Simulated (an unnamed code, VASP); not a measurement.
# Two plane-wave programs on Hf3B

The input INCAR:

```
PREC = Accurate
ENCUT = 600
EDIFF = 1E-6
ISMEAR = 0
SIGMA = 0.1
LREAL = F
LASPH = T
NELM = 100
ALGO = Normal
ISIF = 3
LWAVE = F
LCHARG = F
GGA = PE
IBRION = 2
NSW = 90
EDIFFG = -0.04
```

The input KPOINTS:

```
Automatic mesh
0
Gamma
  4 4 4
```

Contents of POSCAR:

```
Hf3B
1.0
    4.9221253200      0.0000000000      0.0000000000
    0.0000000000      4.9221253200      0.0000000000
    0.0000000000      0.0000000000      4.9221253200
Hf B
6 2
Direct
    0.2500000000      0.0000000000      0.5000000000
    0.7500000000      0.0000000000      0.5000000000
    0.0000000000      0.5000000000      0.2500000000
    0.0000000000      0.5000000000      0.7500000000
    0.5000000000      0.7500000000      0.0000000000
    0.5000000000      0.2500000000      0.0000000000
    0.0000000000      0.0000000000      0.0000000000
    0.5000000000      0.5000000000      0.5000000000
```

Input for the unnamed code:

```yaml
crystal:
  lattice:
    - [4.92212532, 0.0, 0.0]
    - [0.0, 4.92212532, 0.0]
    - [0.0, 0.0, 4.92212532]
  atoms:
    - { symbol: Hf, position: [0.25, 0.0, 0.5] }
    - { symbol: Hf, position: [0.75, 0.0, 0.5] }
    - { symbol: Hf, position: [0.0, 0.5, 0.25] }
    - { symbol: Hf, position: [0.0, 0.5, 0.75] }
    - { symbol: Hf, position: [0.5, 0.75, 0.0] }
    - { symbol: Hf, position: [0.5, 0.25, 0.0] }
    - { symbol: B, position: [0.0, 0.0, 0.0] }
    - { symbol: B, position: [0.5, 0.5, 0.5] }
basis:
  ecutwfc: 420
kpoints:
  mp_grid: { grid: [4, 4, 4] }
hamiltonian:
  xc: pbe
scf:
  occupations: { method: gaussian, width: 0.1 }
  lower_state_search: "off"
output:
  forces: true
  stress: true
  eigenvalues: true
relax:
  adjacent_minimum: "off"
  f_tol: 0.04
  max_steps: 70
  cell: { stress_tol: 0.4 }
```

Change from the starting cell: species swapped into the Mo3Os type (Pm-3n, No. 223).

Alike in both runs: task relaxation of cell and atoms; functional PBE; k mesh 4 × 4 × 4; occupations gaussian, width 0.1 eV; no spin polarisation.

|  | VASP | unnamed code |
| --- | --- | --- |
| version | VASP 6.6.1 | unnamed code |
| potentials or method | VASP PAW PBE potentials, release 64 (Hf_pv, B) | scalar-relativistic, plane waves, PAW |
| plane-wave cutoff (eV) | 600 | 420 |
| valence electrons in the cell | 66 | 162 |

```tsv
	VASP	unnamed code	unnamed code less VASP
gap on the k mesh at the Fermi level, each at its own relaxed structure (eV)	none	none	-
relaxed volume (Å³/atom)	17.89	17.92	+0.035
relaxed cell length with the largest relative difference (Å)	5.230	5.234	+0.0034
energy change over the relaxation (meV/atom)	-254	-263	-8.5
```

A gap of «none» marks a metal or a gap that the smearing closes. The two sets of potentials don't hold the same shells in valence.

Caveats: the volume moved by over 15 %. The runs have no spin-orbit coupling, so splittings on Hf are missing.

How long it took:

|  | unnamed code | VASP |
| --- | --- | --- |
| wall time | 56 s | not given |
| run on | 1 thread | 1 core |
| processor | Arm Neoverse V1 | Intel Xeon Platinum 8488C (Sapphire Rapids) |
| launch command | `dft run input.yaml --threads 1 --pin off --max-ram 2048MiB --backend cpu --events-out ev --progress --plain --runs-dir out` | `mpirun -np 1 vasp_std > vasp.out` |

Each time is that of a single run on a host shared with other jobs, which can slow it. The unnamed code's time covers its whole relaxation, of 5 steps. The unnamed code was a development build. These times show the scale of the cost.
